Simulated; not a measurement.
**Al₂CoO₄ — contact hyperfine fields**

Cell: a computed structure from the Materials Project (it need not be an observed phase), its atoms then relaxed with PBE in this cell.

```yaml
crystal:
  lattice:
    - [0.00000, 4.04020, 4.04020]
    - [4.04020, 0.00000, 4.04020]
    - [4.04020, 4.04020, 0.00000]
  atoms:
    - { symbol: Al, position: [0.12500, 0.62500, 0.12500] }
    - { symbol: Al, position: [0.62500, 0.12500, 0.12500] }
    - { symbol: Al, position: [0.12500, 0.12500, 0.62500] }
    - { symbol: Al, position: [0.12500, 0.12500, 0.12500] }
    - { symbol: Co, position: [0.50000, 0.50000, 0.50000] }
    - { symbol: Co, position: [0.75000, 0.75000, 0.75000] }
    - { symbol: O, position: [0.88901, 0.33297, 0.88901] }
    - { symbol: O, position: [0.36099, 0.36099, 0.36099] }
    - { symbol: O, position: [0.88901, 0.88901, 0.33297] }
    - { symbol: O, position: [0.33297, 0.88901, 0.88901] }
    - { symbol: O, position: [0.91703, 0.36099, 0.36099] }
    - { symbol: O, position: [0.36099, 0.36099, 0.91703] }
    - { symbol: O, position: [0.88901, 0.88901, 0.88901] }
    - { symbol: O, position: [0.36099, 0.91703, 0.36099] }
```

Sites (sets of like atoms) are named by element and the number of their first atom in this list.

All values are calculated (DFT, PBE+U (U = 3.4 eV on Co d), plane waves and PAW, scalar-relativistic, collinear spin, 420 eV cutoff, Γ-centred 7×7×7 k-points, Fermi–Dirac smearing 0.02 eV), not measured. Start moments as typed (μB): 0 0 0 0 3 -3 0 0 0 0 0 0 0 0 by atom.

B_c = (2μ₀/3)μB(ρ↑ − ρ↓), with the spin density averaged over the Thomson radius around the nucleus, 7.77 T per e/Å³, positive along the up direction of the run. The valence column is what the valence and semicore waves of the PAW files give as listed; the rest comes from solving these waves and the inner shells again in each spin's potential.

Question: What moments and contact fields does each site carry?

Answer: The cell's net moment is 0.00 μB. One atom of each set is listed; on Co and O some atoms of the set carry the same values with the opposite sign.

```tsv
site	atom	m (μB)	B_c (T)	valence column (T)	rest (T)
Al	1	0.00	0.0	0.0	0.0
Co	5	2.43	-19.2	32.5	-51.8
O	7	-0.05	-3.0	-3.5	0.5
```

On Co the field amounts to -7.9 T per μB of the site's moment: core polarisation sets it against the moment.

At this cell the PBE+U pressure is 8 GPa, so with PBE+U the cell would grow if it were relaxed. The entry's cell may itself be off. The magnetic order is the one that the run reached from its start moments, not necessarily the measured one. Semilocal functionals underestimate core polarisation, so for a given moment the contact field on a magnetic ion comes out too small, by up to a factor of two. Orbital and dipolar fields are left out; they are small for half-filled shells and for d³ or d⁸ ions in regular octahedra, but can rival the contact field on other open-shell ions. The positions come from a relaxation that may have had another order of the moments. The zeros on Al can come from up and down neighbours that cancel in this order.

Timing: the run behind this (14 atoms in its input) took 23 s of wall time on 4 threads of Intel Xeon Platinum 8375C (Ice Lake), with a peak memory of 1.6 GiB. The command was `dft run input.yaml --threads 4 --pin off --max-ram 10240MiB --backend cpu --events-out ev --progress --plain --runs-dir out`. The host was shared with other jobs. The program was a development build.
